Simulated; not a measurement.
# What a change of settings does to a run on AsP

The cell is built from the NiAs type as a first guess.

First run: DFT, PBEsol, PAW with the program's default frozen-core files, scalar-relativistic.

Command: `dft run input.yaml --threads 1 --pin off --max-ram 3072MiB --backend cpu --events-out ev --progress --plain --runs-dir out` The run took 56 s on 1 thread of Arm Neoverse V2, on a shared host, peak memory 0.4 GiB.

```yaml
crystal:
  lattice:
    - [3.3960163224, 0.0, 0.0]
    - [-1.6980081612, 2.9410364069, 0.0]
    - [0.0, 0.0, 5.0940244836]
  atoms:
    - { symbol: As, position: [0.0, 0.0, 0.0] }
    - { symbol: As, position: [0.0, 0.0, 0.5] }
    - { symbol: P, position: [0.3333333333, 0.6666666667, 0.25] }
    - { symbol: P, position: [0.6666666667, 0.3333333333, 0.75] }
kpoints:
  mp_grid: { grid: [12, 12, 7] }
scf:
  occupations: { method: fermi_dirac, width: 0.05 }
hamiltonian:
  xc: pbesol
  pseudopotentials: { kind: paw }
output:
  forces: true
  stress: true
relax:
  f_tol: 0.005
  max_steps: 80
  cell: {}
```

Result: converged; relaxed volume 17.460 Å³/atom; 77 SCF iterations in all.

The input is then changed:

```diff
@@ -13,6 +13,7 @@
 scf:
   occupations: { method: fermi_dirac, width: 0.05 }
+  mixing: { preconditioner: kerker_dos }
 hamiltonian:
-  xc: pbesol
+  xc: lda
   pseudopotentials: { kind: paw }
 output:
```

Q: Predict the outcome of the changed run.

A: It converged; relaxed volume 17.193 Å³/atom; 70 SCF iterations in all.

The results part of its log:

```
basis re-selected at this cell: Δ(F+E_penalty+E_count) = -2.634e-4 eV, ΔP = -0.000 GPa vs the last step (what re-selecting the basis moved, of the pressure what is left beyond the Pulay correction that the steps carried, after the strain that the cell walked since its last selection, with what the two solves' SCF thresholds leave and, on support functions, any second-order correction that the steps lacked; it is no measure of the basis error at this ecutwfc). This SCF's stress stands 1.49e-2 GPa from its target on what of the cell is left free (relax.cell.stress_tol is 5.00e-2 GPa) and its largest allowed force component is 1.85e-17 eV/Å (relax.f_tol is 5.00e-3 eV/Å): within both
SCF converged after 5 iterations
Free energy (F): -10998.319282 eV
Harris-Foulkes:  -10998.319282 eV  (|F-HF|=3.64e-12)
Internal energy: -10998.304967 eV  (E = F + TS)
E sigma→0 (E₀):  -10998.312124 eV
Entropy (-TS):   -0.014315 eV (-3.579 meV/atom)
Fermi energy:    11.301715 eV
--- Per-component energies (eV) ---
  E_band       = -406.585417
  E_kinetic    = 348.850368
  E_local      = -3527.945712  (includes V_loc(G=0)·N_el)
  E_nonlocal   = -1260.122687
  E_hartree    = 1938.457984
  E_xc         = -282.016554
  E_vxc        = -283.092506  (∫ρ·V_xc dr)
  E_paw        = -4586.308095  (= ΣΔE_a)
  E_vpaw       = 438.809226  (= ΣTr[D̂ρ^β])
  E_aug_tail   = 0.000024  (compensation charges beyond the density's cutoff)
  E_ewald      = -3633.605457
  E_core_change = 4.385163  (= ΣΔE_core)
  E_smearing   = -0.014315  (= −TS)
  E_closure    = -0.000000  (closes the sum)
  Σ components = -10998.319282   (vs F -10998.319282, Δ=0.00e0)
--- Forces (eV/Å), atoms counted from 1 ---
  atom   1  As     0.00000000     0.00000000     0.00000000
  atom   2  As    -0.00000000     0.00000000     0.00000000
  atom   3  P      0.00000000     0.00000000     0.00000000
  atom   4  P      0.00000000    -0.00000000     0.00000000
  max |Σ_I F_I| component: 1.71e-30 eV/Å
--- Stress (GPa, compression-positive) ---
       -0.014873       0.000000       0.000000
        0.000000      -0.014873       0.000000
        0.000000       0.000000       0.013995
  P = ⅓ Tr σ = -0.0053 GPa (-0.053 kbar)
--- Relaxed structure (11 steps of the walk, 11 accepted, 2 SCFs on fresh bases) ---
  F+E_penalty+E_count = -10998.31928206 eV   max|allowed force component| = 1.850e-17 eV/Å   (the final SCF, on the basis selected at the relaxed cell)
  cell:  # Å, volume = 68.7717 Å³
    - [3.4973758072984333, -1.7503795768175392e-33, 0.0]
    - [-1.7486879036492167, 3.028816295701553, 0.0]
    - [0.0, 0.0, 6.492240817287899]
  atoms:
    - { symbol: As, position: [1.2501920523887893e-34, 5.405901432949142e-35, 2.4318970534493746e-35] }
    - { symbol: As, position: [-4.854875937972172e-35, -1.4836385636169575e-35, 0.5000000000000001] }
    - { symbol: P, position: [0.3333333333333334, 0.6666666666666669, 0.25000000000000006] }
    - { symbol: P, position: [0.6666666666666669, 0.3333333333333334, 0.7500000000000001] }
```
